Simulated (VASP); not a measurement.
# MgO: hybrid whose share of exact exchange follows its own dielectric constant

MgO, Fm-3m (no. 225), 2 atoms in the cell. Dielectric-dependent range-separated hybrid (a quarter at short range), share of exact exchange made self-consistent with the dielectric constant; PAW potentials Mg, O (PBE set).

Valence electrons counted for the screening: 8; Cycles of the dielectric constant: 3.

## Input

INCAR.step1:
```
ALGO = Normal
EDIFF = 1E-8
ENCUT = 450
GGA = PE
GGA_COMPAT = F
ISIF = 2
ISMEAR = 0
KPAR = 4
LASPH = T
LCALCEPS = T
LCHARG = F
LREAL = F
LWAVE = T
NELM = 150
PREC = Accurate
SIGMA = 0.02
```

INCAR.step2, as INCAR.step1 but for:
```
- EDIFF = 1E-8
+ AEXX = 0.325
+ BEXX = 0.25
+ EDIFF = 1E-7
+ HFRCUT = -1
+ HFSCREEN = 1.187
+ ISTART = 1
+ LHFCALC = T
+ LMODELHF = T
+ NKRED = 2
+ PRECFOCK = Fast
```

INCAR.step3, as INCAR.step2 but for:
```
- AEXX = 0.325
+ AEXX = 0.3508
```

INCAR.step4 changes the same tag again: AEXX = 0.3521.

INCAR.step5, as INCAR.step4 but for:
```
- AEXX = 0.3521
- EDIFF = 1E-7
- LCALCEPS = T
- LWAVE = T
- NKRED = 2
+ AEXX = 0.3522
+ EDIFF = 1E-6
+ LWAVE = F
```

KPOINTS:
```
k-points
0
Gamma
  4 4 4
```

KPOINTS_OPT:
```
path GXWKGLUWLK,UX
5
line-mode
reciprocal
 0.0000000000  0.0000000000  0.0000000000  G
 0.5000000000  0.0000000000  0.5000000000  X

 0.5000000000  0.0000000000  0.5000000000  X
 0.5000000000  0.2500000000  0.7500000000  W

 0.5000000000  0.2500000000  0.7500000000  W
 0.3750000000  0.3750000000  0.7500000000  K

 0.3750000000  0.3750000000  0.7500000000  K
 0.0000000000  0.0000000000  0.0000000000  G

 0.0000000000  0.0000000000  0.0000000000  G
 0.5000000000  0.5000000000  0.5000000000  L

 0.5000000000  0.5000000000  0.5000000000  L
 0.6250000000  0.2500000000  0.6250000000  U

 0.6250000000  0.2500000000  0.6250000000  U
 0.5000000000  0.2500000000  0.7500000000  W

 0.5000000000  0.2500000000  0.7500000000  W
 0.5000000000  0.5000000000  0.5000000000  L

 0.5000000000  0.5000000000  0.5000000000  L
 0.3750000000  0.3750000000  0.7500000000  K

 0.6250000000  0.2500000000  0.6250000000  U
 0.5000000000  0.0000000000  0.5000000000  X
```

POSCAR:
```
MgO
1.0
    0.0000000000      2.0970013927      2.0970013927
    2.0970013927      0.0000000000      2.0970013927
    2.0970013927      2.0970013927      0.0000000000
Mg O
1 1
Direct
    0.0000000000      0.0000000000      0.0000000000
    0.5000000000      0.5000000000      0.5000000000
```

Commands (each step's output is kept before the next begins):
```
cat potpaw_PBE.64/Mg/POTCAR potpaw_PBE.64/O/POTCAR > POTCAR
cp INCAR.step1 INCAR
mpirun -np 4 vasp_std > vasp.out
cp INCAR.step2 INCAR
mpirun -np 4 vasp_std > vasp.out
cp INCAR.step3 INCAR
mpirun -np 4 vasp_std > vasp.out
cp INCAR.step4 INCAR
mpirun -np 4 vasp_std > vasp.out
cp INCAR.step5 INCAR
mpirun -np 4 vasp_std > vasp.out
```

## Result

- Gap, path and mesh (eV): 8.31
- Direct gap, path and mesh (eV): 8.31
- Share of exact exchange (from 1/ε∞): 0.352
- Screening parameter (1/Å): 1.19

Cycles:

| Step | Dielectric constant | Exact exchange at long range | Gap on the mesh (eV) |
|---|---|---|---|
| 0 | 3.08 | - | 4.85 |
| 1 | 2.85 | 0.325 | 8.50 |
| 2 | 2.84 | 0.351 | 8.76 |
| 3 | 2.84 | 0.352 | 8.77 |

Limits: Unscreened exchange converges slowly with the k mesh, and this mesh is modest; the dielectric constant comes from finite fields on this mesh and isn't converged with it; the cycles sample the exchange on half the mesh in each direction and the last run on all of it, so only the last gap is the result.

VASP 6.6.1 took 269 s on 4 cores (Intel Xeon Platinum 8375C @ 2.90GHz (Ice Lake)), a shared host.
